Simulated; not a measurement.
# GeSe: levels of theory

The task, for GeSe: compare levels of theory.

Computed with an electronic-structure code (DFT PBE0, scalar-relativistic, plane waves, PAW, and further levels as typed in the inputs, unless a step's input says otherwise).

**1. The starting structure**

The structure is orthorhombic, space group Pnma (No. 62). Conventional cell: a = 10.790 Å, b = 3.830 Å, c = 4.380 Å, α = 90.00°, β = 90.00°, γ = 90.00°. Ge (site symmetry m) has 3 Se at 2.54 to 2.59 Å as nearest neighbours. Around Se (site symmetry m) lie 3 Ge at 2.54 to 2.59 Å.

Coordinates:

```cif
data_structure
_symmetry_space_group_name_H-M 'P 1'
_symmetry_Int_Tables_number 1
_cell_length_a 3.8300
_cell_length_b 4.3800
_cell_length_c 10.7900
_cell_angle_alpha 90.000
_cell_angle_beta 90.000
_cell_angle_gamma 90.000
_cell_volume 181.01
loop_
_atom_site_label
_atom_site_type_symbol
_atom_site_fract_x
_atom_site_fract_y
_atom_site_fract_z
_atom_site_occupancy
Ge1 Ge 0.75000 0.89400 0.12100 1
Se1 Se 0.25000 0.50300 0.14800 1
Se2 Se 0.75000 0.00300 0.35200 1
Ge2 Ge 0.25000 0.39400 0.37900 1
Ge3 Ge 0.75000 0.60600 0.62100 1
Se3 Se 0.25000 0.99700 0.64800 1
Se4 Se 0.75000 0.49700 0.85200 1
Ge4 Ge 0.25000 0.10600 0.87900 1
```

**2. Single point: GeSe, no spin**

input.yaml

```yaml
crystal:
  lattice:
    - [3.83, 0.0, 0.0]
    - [0.0, 4.38, 0.0]
    - [0.0, 0.0, 10.79]
  atoms:
    - { symbol: Ge, position: [0.75, 0.894, 0.121] }
    - { symbol: Se, position: [0.25, 0.503, 0.148] }
    - { symbol: Se, position: [0.75, 0.003, 0.352] }
    - { symbol: Ge, position: [0.25, 0.394, 0.379] }
    - { symbol: Ge, position: [0.75, 0.606, 0.621] }
    - { symbol: Se, position: [0.25, 0.997, 0.648] }
    - { symbol: Se, position: [0.75, 0.497, 0.852] }
    - { symbol: Ge, position: [0.25, 0.106, 0.879] }
scf:
  occupations: { method: fixed }
  n_extra_bands: 4
output:
  eigenvalues: true
  write_density: true
  write_potential: true
  elf: true
  volumetric_format: npy
kpoints:
  mp_grid: { grid: [5, 5, 2] }
hamiltonian:
  xc: pbe0
```

Launch:

```
dft run input.yaml --threads 4 --pin off --max-ram 11264MiB --backend cpu --events-out ev --progress --plain --runs-dir out
```

The program printed:

```text
Warning: RAYON_NUM_THREADS=4 ignored (pool sized by the plan → 4); use --threads N
scf.n_extra_bands = 4 over 60 filled bands (N_el = 120.0): the run solves 64 bands
Engine: dft, aarch64-unknown-linux-gnu
Pseudopotentials: kind: paw
Pseudopotential: Ge, paw, valence charge 14, recommended cutoff 420 eV (normal), Ge.paw
Pseudopotential: Se, paw, valence charge 16, recommended cutoff 420 eV (normal), Se.paw
Functional definition: PBE0
  parameter a = 0.25
  parameter kappa = 0.804
  parameter beta = 0.06672455060314922
  exchange = (1 - a)*pbe_x(kappa = kappa, mu = beta*pi^2/3) + a*exact_x
  correlation = pbe_c(beta = beta)
davidson cushion auto → on  (no smearing: the cushion is to keep the highest requested band from converging to the state above it; pin scf.eigensolver.cushion to override)
Crystal: 8 atoms, lattice volume = 181.007 Å³
Basis set: ecut = 420 eV, 3547 PW (Γ)
Bands: 64, of which v1, the nominal top of the filled ones, is band 60 counted from 1 (59 counted from 0)
Symmetry: 8 space group operations
Space group: Pnma (ITA 62), of the structure as read, at distance tolerance 5.7e-5 Å
k-points: 18 of 50
Non-local potential: Ge, projectors of the file, l = 0: 2, l = 1: 2, l = 2: 3, l = 3: 1
Non-local potential: Se, projectors of the file, l = 0: 2, l = 1: 2, l = 2: 3, l = 3: 1
PAW form: soft (Blöchl's): semilocal exchange-correlation on the pseudo side does not see the compensation charge
PAW frozen core: Ge, regenerated for the run's functional, and the local potential with it (the file was generated under x = pbe(κ = 0.804, μ = 0.2195149727645171), c = pbe(β = 0.06672455060314922))
PAW frozen core: Se, regenerated for the run's functional, and the local potential with it (the file was generated under x = pbe(κ = 0.804, μ = 0.2195149727645171), c = pbe(β = 0.06672455060314922))
PAW one-centre angular grid: Ge, 590 points (default); XC on 64 Gauss nodes
PAW one-centre angular grid: Se, 590 points (default); XC on 64 Gauss nodes
Initial density: superposition of atomic densities (neutral atoms: chi_scale 0, normalization atom), corrected by the library's trained network
Initial wavefunctions: pseudopotential atomic-orbital guess
Functional: x = pbe(κ = 0.804, μ = 0.2195149727645171), c = pbe(β = 0.06672455060314922), warm-up for x = 0.75 pbe(κ = 0.804, μ = 0.2195149727645171) + 0.25 exact, c = pbe(β = 0.06672455060314922)
SCF iter   1: F=—  HF=-39057.921776 eV  |F-HF|=—  |Δ(HF+E_count)|=         —  Δρ=1.40e-3  dr2=4.16e-3  ethr=1.77e-3  ⟨swp⟩=5.7  Hψ=4388  notcnv=0
preconditioner: auto → none  [insulator: Δε(μ)=0.750 eV  Ē_g=17.270 eV  n_scr=56 (ndim 8)  ℏωp=24.7 eV  f_vac=0.000]
SCF iter   2: F=—  HF=-39057.923034 eV  |F-HF|=—  |Δ(HF+E_count)|=   1.26e-3  Δρ=6.41e-4  dr2=5.06e-4  ethr=3.46e-6  ⟨swp⟩=4.0  Hψ=4081  notcnv=0
SCF iter   3: F=—  HF=-39057.923370 eV  |F-HF|=—  |Δ(HF+E_count)|=   3.36e-4  Δρ=3.08e-4  dr2=1.07e-4  ethr=4.22e-7  ⟨swp⟩=3.0  Hψ=2905  notcnv=0
SCF iter   4: F=-39057.923514 eV  HF=-39057.923510 eV  |F-HF|=3.80e-6  |Δ(HF+E_count)|=   1.40e-4  Δρ=1.17e-4  dr2=2.16e-5  ethr=8.91e-8  ⟨swp⟩=3.0  Hψ=3051  notcnv=0
SCF 1 stopped early in 4 iterations: F = -39057.923514 eV  dr2 = 2.16e-5
Initial density: handed on by an earlier stage of this run
Initial wavefunctions: those handed on with the density
Functional: x = 0.75 pbe(κ = 0.804, μ = 0.2195149727645171) + 0.25 exact, c = pbe(β = 0.06672455060314922)
Frozen-core exchange: fock
SCF iter   1: F=—  HF=-39066.653766 eV  |F-HF|=—  |Δ(HF+E_count)|=         —  Δρ=8.35e-3  dr2=6.44e-2  ethr=1.80e-7  ⟨swp⟩=7.2  Hψ=6392  notcnv=0
preconditioner: auto → none  [insulator: Δε(μ)=1.896 eV  Ē_g=9.838 eV  n_scr=56 (ndim 8)  ℏωp=17.5 eV  f_vac=0.000]
SCF iter   2: F=—  HF=-39066.598349 eV  |F-HF|=—  |Δ(HF+E_count)|=   5.54e-2  Δρ=2.75e-3  dr2=1.18e-2  ethr=1.80e-7  ⟨swp⟩=4.1  Hψ=4843  notcnv=0
SCF iter   3: F=—  HF=-39066.596938 eV  |F-HF|=—  |Δ(HF+E_count)|=   1.41e-3  Δρ=1.06e-3  dr2=8.10e-3  ethr=1.80e-7  ⟨swp⟩=4.0  Hψ=3708  notcnv=0
SCF iter   4: F=—  HF=-39066.647707 eV  |F-HF|=—  |Δ(HF+E_count)|=   5.08e-2  Δρ=1.27e-3  dr2=2.42e-3  ethr=1.80e-7  ⟨swp⟩=4.1  Hψ=4843  notcnv=0
SCF iter   5: F=—  HF=-39066.646699 eV  |F-HF|=—  |Δ(HF+E_count)|=   1.01e-3  Δρ=1.59e-4  dr2=5.27e-4  ethr=1.80e-7  ⟨swp⟩=4.0  Hψ=4153  notcnv=0
SCF iter   6: F=—  HF=-39066.649149 eV  |F-HF|=—  |Δ(HF+E_count)|=   2.45e-3  Δρ=2.97e-4  dr2=2.02e-4  ethr=6.02e-8  ⟨swp⟩=4.0  Hψ=3709  notcnv=0
iter 7 solved again at ethr=2.47e-9 eV; its pass at ethr=6.02e-8 eV (dr2=2.96e-6 eV) is discarded
SCF iter   7: F=-39066.649089 eV  HF=-39066.649090 eV  |F-HF|=1.42e-6  |Δ(HF+E_count)|=   5.85e-5  Δρ=4.62e-5  dr2=5.71e-5  ethr=2.47e-9  ⟨swp⟩=4.0  Hψ=6032  notcnv=0
SCF 2 stopped early in 7 iterations: F = -39066.649089 eV  dr2 = 5.71e-5
hybrid outer 1: dexx = +6.454e-2 eV, tail = 4.87e-4 eV
Frozen-core exchange: fock
SCF iter   1: F=—  HF=-39066.649643 eV  |F-HF|=—  |Δ(HF+E_count)|=         —  Δρ=8.83e-5  dr2=1.97e-5  ethr=2.03e-6  ⟨swp⟩=2.3  Hψ=2553  notcnv=0
preconditioner: auto → none  [insulator: Δε(μ)=1.918 eV  Ē_g=9.843 eV  n_scr=56 (ndim 8)  ℏωp=17.5 eV  f_vac=0.000]
SCF iter   2: F=—  HF=-39066.649679 eV  |F-HF|=—  |Δ(HF+E_count)|=   3.65e-5  Δρ=4.09e-5  dr2=3.58e-6  ethr=1.03e-8  ⟨swp⟩=4.0  Hψ=4711  notcnv=0
SCF iter   3: F=—  HF=-39066.649682 eV  |F-HF|=—  |Δ(HF+E_count)|=   2.65e-6  Δρ=2.02e-5  dr2=7.45e-7  ethr=2.39e-9  ⟨swp⟩=3.8  Hψ=2940  notcnv=0  defer=5
SCF iter   4: F=—  HF=-39066.649682 eV  |F-HF|=—  |Δ(HF+E_count)|=   1.28e-7  Δρ=9.31e-6  dr2=1.57e-7  ethr=4.38e-10  ⟨swp⟩=3.1  Hψ=3059  notcnv=0
SCF iter   5: F=-39066.649682 eV  HF=-39066.649682 eV  |F-HF|=1.24e-8  |Δ(HF+E_count)|=   6.96e-7  Δρ=3.00e-6  dr2=2.89e-8  ethr=5.18e-11  ⟨swp⟩=4.8  Hψ=3500  notcnv=0  defer=2
SCF 3 converged in 5 iterations: F = -39066.649682 eV  dr2 = 2.89e-8
hybrid outer 2: dexx = +5.073e-5 eV, tail = 6.17e-7 eV, Δε = 3.53e-3 eV (about 1.78e-4 eV left of the loop's levels)
the search or the solves at the SCF's close seem to have found levels that the self-consistency loop had missed (the run counts 1). By its estimate they hold under 1e-12 electrons; where the run keeps them, the occupations were computed again with them
hybrid SCF converged: 2 outer / 12 inner (+4 warm-up), last move |dexx| = 5.07e-5 eV, tail = 6.17e-7 eV
Stability not checked: this state was not tested for a lower state beside it, because the functional holds exact exchange (a hybrid, or Hartree-Fock), whose exchange loop this test does not read (fock_operator; see scf.lower_state_search)
Free energy (F): -39066.649683 eV
Frozen-core exchange: fock
Harris-Foulkes:  -39066.649683 eV  (|F-HF|=1.24e-8)
Internal energy: -39066.649683 eV  (E = F + TS)
E sigma→0 (E₀):  -39066.649683 eV
Fermi energy:    8.079181 eV
--- Per-component energies (eV) ---
  E_band       = -2451.074189
  E_kinetic    = 906.454805
  E_local      = -18653.775947  (includes V_loc(G=0)·N_el)
  E_nonlocal   = -723.398413
  E_hartree    = 8706.336680
  E_xc         = -553.062943
  E_vxc        = -501.705931  (∫ρ·V_xc dr)
  E_exx        = -539.431976  (= α·E_x^exact, valence–valence)
  E_paw        = -15333.592145  (= ΣΔE_a)
  E_vpaw       = 187.546264  (= ΣTr[D̂ρ^β])
  E_aug_tail   = -0.001206  (compensation charges beyond the density's cutoff)
  E_ewald      = -12870.183293
  E_core_change = -5.995245  (= ΣΔE_core)
  E_smearing   = -0.000000  (= −TS)
  E_closure    = -0.000000  (closes the sum)
  Σ components = -39066.649683   (vs F -39066.649683, Δ=0.00e0)
--- Band table (eV; the first three rows and the last of 18) ---
  k-point 0: bands = ["-43.3770", "-43.3769", "-43.3768", "-43.3767", "-43.3748", "-43.3747", "-43.3743", "-43.3743", "-43.3389", "-43.3386", "-43.3386", "-43.3383", "-43.3324", "-43.3322", "-43.3322", "-43.3320", "-43.3208", "-43.3207", "-43.3203", "-43.3202", "-19.7146", "-19.7132", "-19.7119", "-19.7114", "-19.7113", "-19.7097", "-19.7096", "-19.7078", "-19.6785", "-19.6782", "-19.6728", "-19.6728", "-19.6707", "-19.6678", "-19.6546", "-19.6516", "-19.6472", "-19.6463", "-19.6445", "-19.6436", "-8.0258", "-7.5925", "-6.3823", "-5.6690", "-0.9162", "-0.0953", "1.5771", "2.1874", "2.3337", "3.7613", "3.9901", "4.2220", "4.3226", "4.8356", "5.8542", "6.0612", "6.6410", "6.9550", "7.2175", "8.0697", "9.9988", "12.1040", "12.2239", "12.3216"]
  k-point 1: bands = ["-43.3770", "-43.3770", "-43.3767", "-43.3767", "-43.3747", "-43.3747", "-43.3743", "-43.3743", "-43.3388", "-43.3388", "-43.3384", "-43.3384", "-43.3324", "-43.3324", "-43.3320", "-43.3320", "-43.3207", "-43.3207", "-43.3202", "-43.3202", "-19.7135", "-19.7135", "-19.7126", "-19.7126", "-19.7101", "-19.7101", "-19.7085", "-19.7085", "-19.6784", "-19.6784", "-19.6728", "-19.6728", "-19.6694", "-19.6694", "-19.6530", "-19.6530", "-19.6468", "-19.6468", "-19.6440", "-19.6440", "-7.8480", "-7.8480", "-5.9901", "-5.9901", "-0.6203", "-0.6203", "2.1064", "2.1064", "2.8269", "2.8269", "4.5090", "4.5090", "4.5250", "4.5250", "5.7829", "5.7829", "6.2979", "6.2979", "7.7078", "7.7078", "11.8037", "11.8037", "12.0221", "12.0221"]
  k-point 2: bands = ["-43.3770", "-43.3769", "-43.3768", "-43.3767", "-43.3747", "-43.3747", "-43.3744", "-43.3743", "-43.3388", "-43.3386", "-43.3386", "-43.3383", "-43.3324", "-43.3322", "-43.3322", "-43.3320", "-43.3208", "-43.3206", "-43.3203", "-43.3202", "-19.7141", "-19.7135", "-19.7120", "-19.7114", "-19.7114", "-19.7101", "-19.7100", "-19.7081", "-19.6775", "-19.6770", "-19.6729", "-19.6726", "-19.6705", "-19.6681", "-19.6544", "-19.6519", "-19.6472", "-19.6460", "-19.6449", "-19.6438", "-7.8092", "-7.3886", "-6.3843", "-5.7768", "-1.5334", "-0.3495", "0.4627", "1.4608", "2.3025", "4.2795", "4.5886", "4.9262", "5.0762", "5.3171", "5.9524", "6.5341", "6.6212", "6.7334", "7.7204", "7.9178", "10.2634", "11.2809", "11.8989", "12.1830"]
  k-point 17: bands = ["-43.3769", "-43.3769", "-43.3769", "-43.3769", "-43.3742", "-43.3742", "-43.3741", "-43.3741", "-43.3386", "-43.3386", "-43.3385", "-43.3385", "-43.3323", "-43.3323", "-43.3322", "-43.3322", "-43.3204", "-43.3204", "-43.3203", "-43.3203", "-19.7183", "-19.7183", "-19.7174", "-19.7174", "-19.7043", "-19.7043", "-19.7034", "-19.7034", "-19.6757", "-19.6757", "-19.6752", "-19.6752", "-19.6655", "-19.6655", "-19.6615", "-19.6615", "-19.6430", "-19.6430", "-19.6421", "-19.6421", "-6.2571", "-6.2571", "-5.9526", "-5.9526", "-0.9340", "-0.9340", "-0.4294", "-0.4294", "2.3970", "2.3970", "3.0355", "3.0355", "3.8279", "3.8279", "4.4642", "4.4642", "6.1805", "6.1805", "6.6601", "6.6601", "12.0544", "12.0544", "12.4850", "12.4850"]
```

Run time: 61 s. Hardware: 4 threads of Arm Neoverse V2, shared host; peak memory 4.7 GiB.

Density in a lattice plane of the grid's cell (edges 4.38 and 10.79 Å, at 0.250 of the third edge), which holds Se and Ge.

Ten even steps from ' ' (0.04 e/Å³) to '@' (43.90 e/Å³):
```
                    
  **..              
  ==..              
                    
                    
..                  
@@::              ::
..                  
                    
                    
                    
      ..**          
      ..==          
                    
                    
          ..        
        ::@@::      
          ..        
                    
                    
```
Columns run along the first of these edges and rows up along the second, over one cell in 10 and 20 even steps from the bottom left corner. Atoms in the plane (fractional): Se at (0.50, 0.15), Ge at (0.39, 0.38), Se at (1.00, 0.65), Ge at (0.11, 0.88).

ELF in the same plane.

Ten even steps from ' ' (0.01) to '@' (0.84):
```
##++++--..      ==%%
::  ..--::      ++**
::  ..::::..    --++
==--::::..      ..==
@@%%**::      ..++%%
##%%%%++    ..++%%%%
..**@@##..  ..**%%==
##@@@@**    ..==%%%%
@@@@**..      ..++%%
::....--**##--    ..
  ..--++++##%%==    
  ::--..  ::**++    
..::::..  ::++--    
  ..::::--====..    
    ::**%%@@%%++..  
    ++%%%%##%%%%++..
  ..##@@**..==%%**..
    **@@@@##%%%%==..
    ..**@@@@%%++..  
####--....::..    --
```
Columns run along the first of these edges and rows up along the second, over one cell in 10 and 20 even steps from the bottom left corner. Atoms in the plane (fractional): Se at (0.50, 0.15), Ge at (0.39, 0.38), Se at (1.00, 0.65), Ge at (0.11, 0.88).

Both are smooth fields of the valence electrons: close to the nuclei they are not physical.

Outside the cores ELF peaks at 0.87 beside Se, off the lines to its neighbours, 0.9 Å from Se; 0.81 on the Se–Ge line, 0.9 Å from Se; 0.81 in the shell around Se, 0.8 Å from Se.

**3. Single point: LDA, mesh 10×10×4**

It takes the final geometry of step 2.

input.yaml, as its differences from that of step 2:

```diff
@@ -17,11 +17,9 @@
   n_extra_bands: 4
-output:
-  eigenvalues: true
-  write_density: true
-  write_potential: true
-  elf: true
-  volumetric_format: npy
+output: {}
 kpoints:
-  mp_grid: { grid: [5, 5, 2] }
+  mp_grid: { grid: [10, 10, 4] }
+  band_path:
+    path: [[[0, 0, 0], [0.5, 0, 0]], [[0, 0, 0], [0, 0.5, 0]]]
+    npoints: 21
 hamiltonian:
-  xc: pbe0
+  xc: lda
```

Launch:

```
dft run input.yaml --threads 4 --pin off --max-ram 11264MiB --backend cpu --events-out ev --progress --plain --runs-dir out
```

The program printed, cut to the lines that bear on the results:

```text
Warning: RAYON_NUM_THREADS=4 ignored (pool sized by the plan → 4); use --threads N
scf.n_extra_bands = 4 over 60 filled bands (N_el = 120.0): the run solves 64 bands
[...]
[... 3 set-up lines as earlier in the session ...]
Functional definition: SPW92
[...]
Crystal: 8 atoms, lattice volume = 181.007 Å³
Basis set: ecut = 420 eV, 3547 PW (Γ)
Bands: 64, of which v1, the nominal top of the filled ones, is band 60 counted from 1 (59 counted from 0)
[... 2 set-up lines as earlier in the session ...]
k-points: 108 of 400
[...]
SCF iter   1: F=—  HF=-38397.632614 eV  |F-HF|=—  |Δ(HF+E_count)|=         —  Δρ=4.50e-3  dr2=2.22e-2  ethr=1.77e-3  ⟨swp⟩=4.9  Hψ=22221  notcnv=0  defer=189
[...]
SCF iter   7: F=-38397.621168 eV  HF=-38397.621168 eV  |F-HF|=2.43e-9  |Δ(HF+E_count)|=   7.54e-9  Δρ=2.28e-6  dr2=1.02e-8  ethr=8.33e-11  ⟨swp⟩=5.0  Hψ=21329  notcnv=0
[...]
NSCF: frozen V_eff on 44 k-points
SCF converged after 7 iterations
Free energy (F): -38397.621168 eV
[...]
E sigma→0 (E₀):  -38397.621168 eV
Fermi energy:    8.478814 eV
[...]
--- Band table (eV; the first three rows and the last of 108) ---
[...]
```

Run time: 19 s. Hardware: 4 threads of Arm Neoverse V2, shared host; peak memory 1.1 GiB.

**4. Single point: HSE06 with spin-orbit coupling, mesh 5×5×2**

It takes the final geometry of step 2.

input.yaml, as its differences from that of step 3:

```diff
@@ -16,10 +16,12 @@
   occupations: { method: fixed }
-  n_extra_bands: 4
-output: {}
+  n_extra_bands: 8
+output:
+  eigenvalues: true
 kpoints:
-  mp_grid: { grid: [10, 10, 4] }
-  band_path:
-    path: [[[0, 0, 0], [0.5, 0, 0]], [[0, 0, 0], [0, 0.5, 0]]]
-    npoints: 21
+  mp_grid: { grid: [5, 5, 2] }
 hamiltonian:
-  xc: lda
+  xc: hse06
+  pseudopotentials: { kind: paw_fr }
+magnetization:
+  noncollinear: true
+  spin_orbit: true
```

Launch:

```
dft run input.yaml --threads 4 --pin off --max-ram 11264MiB --backend cpu --events-out ev --progress --plain --runs-dir out
```

The program printed, cut to the lines that bear on the results:

```text
Warning: RAYON_NUM_THREADS=4 ignored (pool sized by the plan → 4); use --threads N
scf.n_extra_bands = 8 over 120 filled bands (N_el = 120.0): the run solves 128 bands
[...]
Pseudopotentials: kind: paw_fr
Pseudopotential: Ge, paw_fr, valence charge 14, recommended cutoff 420 eV (normal), Ge.paw#standard-fr
Pseudopotential: Se, paw_fr, valence charge 16, recommended cutoff 420 eV (normal), Se.paw#standard-fr
Functional definition: HSE06
[...]
davidson cushion auto → on  (no smearing: the cushion is to keep the highest requested band from converging to the state above it; pin scf.eigensolver.cushion to override)
non-collinear run that drives no moment, with spin-orbit: no starting moment large enough to seed its density (crystal.atoms[].spin), no starting occupations that ask for one, no magnetisation constraint and no magnetic field, so the semilocal B_xc is pinned to zero
[...]
hybrid outer 2: dexx = +1.155e-5 eV, tail = 2.74e-7 eV, Δε = 2.37e-3 eV (about 1.02e-4 eV left of the loop's levels)
hybrid SCF converged: 2 outer / 12 inner (+6 warm-up), last move |dexx| = 1.15e-5 eV, tail = 2.74e-7 eV
Magnetization: |M| = 0.0000 μB,  M = (+0.0000, +0.0000, +0.0000) μB
Absolute magnetization: 0.0000 μB (∫|m|)
  site 0: m = (+0.0000, +0.0000, +0.0000) μB, |m| = 0.0000 μB  (R = 1.05 Å)
  site 1: m = (+0.0000, +0.0000, +0.0000) μB, |m| = 0.0000 μB  (R = 1.05 Å)
  site 2: m = (+0.0000, +0.0000, +0.0000) μB, |m| = 0.0000 μB  (R = 1.05 Å)
  site 3: m = (+0.0000, +0.0000, +0.0000) μB, |m| = 0.0000 μB  (R = 1.05 Å)
  site 4: m = (+0.0000, +0.0000, +0.0000) μB, |m| = 0.0000 μB  (R = 1.05 Å)
  site 5: m = (+0.0000, +0.0000, +0.0000) μB, |m| = 0.0000 μB  (R = 1.05 Å)
  site 6: m = (+0.0000, +0.0000, +0.0000) μB, |m| = 0.0000 μB  (R = 1.05 Å)
  site 7: m = (+0.0000, +0.0000, +0.0000) μB, |m| = 0.0000 μB  (R = 1.05 Å)
Free energy (F): -39061.012489 eV
Frozen-core exchange: fock
[...]
E sigma→0 (E₀):  -39061.012489 eV
Fermi energy:    8.427100 eV
[...]
--- Band table (eV; the first three rows and the last of 18) ---
[...]
```

It took 9.7 min on 4 threads of Arm Neoverse V2, shared host; peak memory 8.6 GiB.

**5. Results**

| step | level | k mesh | volume (Å³/atom) | pressure (GPa) | energy (eV) | gap on the mesh (eV) | time |
| --- | --- | --- | --- | --- | --- | --- | --- |
| 2 | PBE0 | 5×5×2 | 22.63 | n/a | -39066.650 | 1.92 | 61 s |
| 3 | LDA | 10×10×4 | 22.63 | n/a | -38397.621 | 0.65 | 19 s |
| 4 | HSE06 with spin-orbit coupling | 5×5×2 | 22.63 | n/a | -39061.012 | 1.25 | 9.7 min |

Totals of different systems or levels have different zeros; only balanced differences at one level mean anything.

In words: The rows set the runs side by side; convergence of the settings was not tested in this session.
